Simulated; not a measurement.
Charge transition levels of Al started on a Si site next to Al started on a Si site in diamond Si

Supercell of 64 atoms (a = 10.866 Å, b = 10.866 Å, c = 10.866 Å, α = 90.00°, β = 90.00°, γ = 90.00°), the single k point (¼, ¼, ¼) without its symmetry partners, the program with PAW and plane waves, without spin–orbit coupling. Each charge state was relaxed with PBEsol; where several starts ran, each row takes the lowest. The valence top and gap of the host come from its small cell on a dense mesh, with the band extrema sought between the mesh points, lined up by the mean potential. Energies hold the monopole and alignment terms (assumed dielectric constant 11.7) and put the Fermi level at the host's valence top.

PBEsol (host gap 0.46 eV):

```
charge  energy less that of q = 0 (eV)  moment (μB)  nearest atoms to the placed atom or the middle of the vacant sites (Å)
     0                           0.000          1.9                                      Si 2.41, Si 2.42, Si 2.42, Al 2.45
    −2                           0.420  0 (no spin)                                      Si 2.39, Si 2.39, Si 2.39, Al 2.47
```

Where do the PBEsol transition levels lie? A level (q/q′) is [E(q′) − E(q)]/(q − q′).

Among the charges computed, from the valence top: (0/−2) at 0.21 eV, across charges that are missing here (it is a level only if those are never the lowest).

A level within a few tenths of an eV of an edge may be shallow, or near the edge only because that functional's gap is too small. A cell of this size at one k point can't place a shallow carrier.

Each state relaxed from few starts and may have missed a lower structure; the structure can change with the charge, also beyond the atoms listed.

Aluminium has one valence electron fewer than silicon, so the neutral pair carries two holes and acts as a double acceptor. Its moment suggests that these holes are largely parallel, probably in nearly degenerate, bonding p-like states derived from the valence top, where exchange favours parallel spins. Adding two electrons fills the bonding states and makes the pair isoelectronic with the silicon it replaces. The Al–Si contacts then shorten slightly while Al–Al grows from 2.45 to 2.47 Å, possibly through repulsion between two negatively charged acceptor sites. Such small changes fit holes spread over many bonds better than a broken Al–Al bond.

Isolated aluminium is a well-known shallow acceptor in silicon, and the level at 0.21 eV is no firm evidence that pairing makes it deep. Repulsion between the added electrons would normally separate the two ionisation steps, with the singly negative state stable between them. Whether the two acceptors attract each other is a separate question, which needs the energy of the separated pair.

Wall-clock times: PBEsol single point (4 runs), 0.7 to 18 s each on 7 to 8 threads, plus one NVIDIA GB300 GPU for one of the runs; PBEsol relaxation (2 runs, 64 atoms), 4.6 to 23 s each on one NVIDIA GB200 or H100 GPU, with 2 to 8 threads. They ran on 2 to 8 threads of AMD EPYC 7R13 or Arm Neoverse V2 (where recorded), plus one NVIDIA GB200 or GB300 or H100 GPU for 3 of the runs. Launch command of the longest: `dft run in.yaml --threads 2 --pin off --max-ram 30400MiB --runs-dir r --events-out ev --progress --plain --backend cuda --devices 0, --max-vram 18GiB`. The times give a sense of scale, and aren't a controlled comparison. Some machines were shared with other jobs. The program was a development build.
